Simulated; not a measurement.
# Charge transition levels of Mg started on a Ge site in diamond Ge

Supercell of 64 atoms (a = 11.351 Å, b = 11.351 Å, c = 11.351 Å, α = 90.00°, β = 90.00°, γ = 90.00°), the single k point (¼, ¼, ¼) without its symmetry partners, the program with PAW and plane waves, without spin–orbit coupling. Each charge state was relaxed with PBEsol; where several starts ran, each row takes the lowest. The valence top and gap of the host come from its small cell on a dense mesh, with the band extrema sought between the mesh points, lined up by the mean potential. Energies hold the monopole and alignment terms (assumed dielectric constant 16.0) and put the Fermi level at the host's valence top.

PBEsol (host gap 0.00 eV):

```tsv
charge	energy less that of q = +1 (eV)	moment (μB)	nearest atoms to the placed atom or the middle of the vacant sites (Å)
+1	0.000	1.0	Ge 2.51, Ge 2.56, Ge 2.58, Ge 2.62
0	-0.186	2.0	Ge 2.51, Ge 2.56, Ge 2.56, Ge 2.56
−1	-0.151	1.0	Ge 2.50, Ge 2.51, Ge 2.52, Ge 2.55
−2	0.058	0.0	Ge 2.49, Ge 2.49, Ge 2.49, Ge 2.51
```

Problem. Where do the PBEsol transition levels lie? A level (q/q′) is [E(q′) − E(q)]/(q − q′).

Solution. Among the charges computed, from the valence top: (+1/0) at -0.19 eV, below the gap; (0/−1) at 0.04 eV, above the gap; (−1/−2) at 0.21 eV, above the gap.

A level within a few tenths of an eV of an edge may be shallow, or near the edge only because that functional's gap is too small. A cell of this size at one k point can't place a shallow carrier.

PBEsol closes or nearly closes the host's gap, so its charge states and levels have no sound basis.

A level outside the gap means that one of its two charge states isn't stable for a Fermi level in the gap, in this cell.

Mg brings two valence electrons to a site where Ge brings four, so a substitutional Mg atom should act as a double acceptor. The moments fit this picture. The neutral cell has 2.0 μB, as expected for two holes with parallel spins in valence-derived p states. One added electron leaves 1.0 μB, and a second fills the shell and removes the moment. The +1 state breaks the simple hole count: three parallel holes would give a larger moment than the 1.0 μB found, which suggests partial spin pairing, probably helped by distortion.

The listed Mg–Ge distances support the same reading. Their spread is widest for +1 and nearly vanishes for −2, where the longest falls to 2.51 Å. Filling the bonding states strengthens the Mg–Ge bonds and removes the electronic drive for unequal ones. The total moments alone don't show whether the holes are bound near Mg or spread through the host valence band; that would take the spin density.

Wall times, where recorded: PBEsol single point (2 runs, 2 atoms), 1.7 to 1.9 s each on 7 to 8 threads, plus one NVIDIA GB300 GPU for one of the runs; PBEsol relaxation (4 runs, 64 atoms), 7.5 to 14 s each on one NVIDIA GB200 or GB300 GPU, with 8 threads. They ran on 7 to 8 threads of Arm Neoverse V2, plus one NVIDIA GB200 or GB300 GPU for 5 of the runs. Launch command of the longest: `dft run in.yaml --threads 8 --pin off --max-ram 118750MiB --runs-dir r --events-out ev --progress --plain --backend cuda --devices 0,`. This isn't a like-for-like benchmark. The machines were shared, and the program was a development build.
